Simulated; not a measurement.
Theory: DFT PBE, scalar-relativistic, plane waves, PAW. Settings: cutoff 420 eV, Γ-centred meshes spaced at most about 0.3 Å⁻¹, and about 0.25 Å⁻¹ or finer for metals (2π included), Gaussian smearing. No spin polarisation.

These are static total energies at zero pressure.

Two relaxed structures of Sn2As3:

A.

```
CELL_PARAMETERS angstrom
3.89732 0.00000 0.00000
-1.94866 3.37518 0.00000
0.00000 0.00000 9.68555
ATOMIC_POSITIONS crystal
Sn 0.66667 0.33333 0.81775
Sn 0.33333 0.66667 0.18225
As 0.66667 0.33333 0.42938
As 0.33333 0.66667 0.57062
As 0.00000 0.00000 0.00000
```

B.

```
CELL_PARAMETERS angstrom
7.92804 0.00000 0.00000
0.00000 7.92804 0.00000
0.00000 0.00000 3.69835
ATOMIC_POSITIONS crystal
Sn 0.33656 0.83656 0.00000
Sn 0.16344 0.33656 0.00000
Sn 0.66344 0.16344 0.00000
Sn 0.83656 0.66344 0.00000
As 0.00000 0.00000 0.00000
As 0.50000 0.50000 0.00000
As 0.14067 0.64067 0.50000
As 0.35933 0.14067 0.50000
As 0.85933 0.35933 0.50000
As 0.64067 0.85933 0.50000
```

Task: Which would you expect to be lower, and how large is the difference?

Result: A is lower, by 254 meV/atom. A has space group P-3m1 (No. 164), 25.5 Å³/atom and no gap on its mesh; B has space group P4/mbm (No. 127), 23.2 Å³/atom and no gap. Counting As atoms around Sn (those within 1.25 times the shortest such distance or 1.15 times the sum of covalent radii, 1.27 where that leaves under three; a plus sign parts nearer from farther groups), A has Sn 3+3 and B has Sn 8. The lower one is the more open, so pressure narrows the difference. Even the lower one lies +0.07 eV/atom against the reference forms of the elements (uncorrected), so neither is stable at this level. In A, around Sn lie 3 As at 2.86 Å and 3 As at 3.29 Å; around As on a site of symmetry 3m lie 3 As at 2.63 Å and 3 Sn at 3.29 Å; As on a site of symmetry -3m is surrounded by 6 Sn at 2.86 Å. In B, Sn is surrounded by 8 As at 2.87–3.04 Å; around As on a site of symmetry 4/m lie 4 Sn at 2.97 Å and 10 As at 3.57–3.70 Å; around As on a site of symmetry m2m lie 2 Sn at 2.87 Å, 4 Sn at 3.04 Å, 1 As at 3.15 Å and 6 As at 3.57–3.70 Å. Both come from invented guesses. The lowest form computed isn't among them: it has the tetradymite type, space group R-3m (No. 166), 24.2 Å³/atom and lies 47 meV/atom below the best shown.

In P-3m1 an odd number of electrons in the primitive cell allows no gap without spin; a larger cell or a magnetic state could open one. Cells relaxed within their symmetry can be saddle points. Some candidate types were left out of the draw beforehand, so a known form may be missing.
